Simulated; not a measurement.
**NiO (element-swapped structure): how the settings move a single-point run**

How sensitive is a single-point run of NiO (element-swapped structure) to its settings? A reference run comes first, then four runs with altered input.

Computed with an electronic-structure code (reference: DFT r2SCAN, plane waves, PAW, scalar-relativistic, collinear spin, unless a step's input says otherwise).

## Step 1: The starting structure

It takes space group Fm-3m (No. 225, cubic). The conventional cell has a = 4.181 Å, b = 4.181 Å, c = 4.181 Å, α = 90.00°, β = 90.00°, γ = 90.00°. Ni (site symmetry m-3m) is surrounded by 6 O at 2.09 Å. O (site symmetry m-3m) has 6 Ni at 2.09 Å as nearest neighbours.

As a file:

```
CELL_PARAMETERS angstrom
4.18126 2.09063 2.09063
2.09063 4.18126 2.09063
2.09063 2.09063 4.18126
ATOMIC_POSITIONS crystal
Ni 0.00000 0.00000 0.00000
Ni 0.50000 0.50000 0.50000
O 0.25000 0.25000 0.25000
O 0.75000 0.75000 0.75000
```

## Step 2: The reference run

The input, input.yaml:

```yaml
crystal:
  lattice:
    - [4.18126197, 2.09063098, 2.09063098]
    - [2.09063098, 4.18126197, 2.09063098]
    - [2.09063098, 2.09063098, 4.18126197]
  atoms:
    - { symbol: Ni, position: [0.0, 0.0, 0.0], spin: 1.6 }
    - { symbol: Ni, position: [0.5, 0.5, 0.5], spin: -1.6 }
    - { symbol: O, position: [0.25, 0.25, 0.25] }
    - { symbol: O, position: [0.75, 0.75, 0.75] }
kpoints:
  mp_grid: { grid: [7, 7, 7], shift: [0, 0, 0] }
magnetization:
  spin_polarized: true
scf:
  occupations: { method: fermi_dirac, width: 0.0685 }
hamiltonian:
  pseudopotentials: { kind: paw }
  xc: r2scan
basis:
  ecutwfc: 500
output:
  forces: true
  stress: true
  eigenvalues: true
```

On the command line:

```console
dft run input.yaml --threads 1 --pin off --max-ram 2560MiB --backend cpu --events-out ev --progress --plain --runs-dir out
```

## Step 3: Variant: mp_grid.shift [0.5, 0.5, 0.5]

input.yaml: that of step 2 with these lines changed.

```diff
@@ -11,3 +11,3 @@
 kpoints:
-  mp_grid: { grid: [7, 7, 7], shift: [0, 0, 0] }
+  mp_grid: { grid: [7, 7, 7], shift: [0.5, 0.5, 0.5] }
 magnetization:
```

## Step 4: Changed: n_extra_bands 16, preconditioner ldos, chi_scale 0.1

input.yaml: that of step 2 with these lines changed.

```diff
@@ -16,2 +16,5 @@
   occupations: { method: fermi_dirac, width: 0.0685 }
+  n_extra_bands: 16
+  mixing: { preconditioner: ldos }
+  initial_density: { chi_scale: 0.1 }
 hamiltonian:
```

## Step 5: Variant: occupations.method tetrahedron, width left out

input.yaml: that of step 2 with these lines changed.

```diff
@@ -15,3 +15,3 @@
 scf:
-  occupations: { method: fermi_dirac, width: 0.0685 }
+  occupations: { method: tetrahedron }
 hamiltonian:
```

## Step 6: Variant: eigensolver.kind davidson, basis.precision f64, accuracy high

input.yaml: that of step 2 with these lines changed.

```diff
@@ -16,2 +16,3 @@
   occupations: { method: fermi_dirac, width: 0.0685 }
+  eigensolver: { kind: davidson }
 hamiltonian:
@@ -21,2 +22,3 @@
   ecutwfc: 500
+  precision: f64
 output:
@@ -25 +27,6 @@
   eigenvalues: true
+  write_density: true
+  write_potential: true
+  elf: true
+  volumetric_format: npy
+accuracy: high
```

Q: Predict the outcome of this session. Wanted: for each run, ending; energy change; pressure; gap; abs. moment; force.

**Answer**, as computed:

```
                                                             run     ending       energy change  pressure (GPa)  gap (eV)  abs. moment (μB)  force (eV/Å)  cycles   time
                                                       reference  converged                   0            -2.8      2.50              3.46          0.00      13  7.5 s
                                1: mp_grid.shift [0.5, 0.5, 0.5]  converged        0.0 meV/atom            -2.8      2.47              3.46          0.00      13  7.3 s
         2: n_extra_bands 16, preconditioner ldos, chi_scale 0.1  converged        0.0 meV/atom            -2.8      2.50              3.46          0.00      12  9.7 s
               3: occupations.method tetrahedron, width left out  converged  0.0 meV/atom (σ→0)            -2.8      2.50              3.46          0.00      15  7.3 s
4: eigensolver.kind davidson, basis.precision f64, accuracy high  converged        0.0 meV/atom            -2.8      2.50              3.47          0.00      17   22 s
```

Times don't compare one to one where runs were asked for different outputs or read a saved state (see the inputs); cycles may leave out searches for a lower state.

Residual by cycle in the longest SCF loop of each run; runs are numbered as in the table. The quantity is the density residual dr2, in eV.

```
cycle  reference   run 1    run 2    run 3    run 4
    1       13.3    13.3     13.2       50     17.2
    2       1.28    1.28    0.536    0.797      2.5
    4     0.0397  0.0399   0.0141    0.101   0.0744
    5     0.0111  0.0111  0.00527    0.024    0.673
    7     4.2e-4  4.2e-4   1.7e-4   0.0205  0.00104
    8     1.1e-4  1.1e-4   3.3e-5   9.1e-4   5.1e-4
   10     1.7e-6  1.7e-6   1.6e-7  0.00138   4.5e-6
   11     8.7e-7  8.8e-7   5.6e-8   9.5e-4   5.3e-7
   13     1.6e-9  1.7e-9        -   7.9e-8   7.8e-9
   14          -       -        -   1.6e-8   1.7e-9
   16          -       -        -        -  3.4e-12
   17          -       -        -        -  3.1e-13
```

What this shows: Of the converged runs whose energies compare with the reference's, none moves it noticeably. The gap spans 2.47 to 2.50 eV over the reference and the converged variants (gaps read on unlike meshes, which can miss the band edges).

Caveats on the reference run: its magnetic state comes from one start and may not be the lowest; the structure is made up and not relaxed.

The gaps are Kohn-Sham values of a semilocal functional, not quasiparticle or optical gaps. Such gaps usually fall short of the measured ones.

Timing: 5 timed runs behind this (inputs of 4 atoms) took 7.3 to 22 s of wall time each (median 7.5 s), on one thread of AMD EPYC 9R14 (Zen 4). The hosts were shared, so the times are rough. The program was a development build.
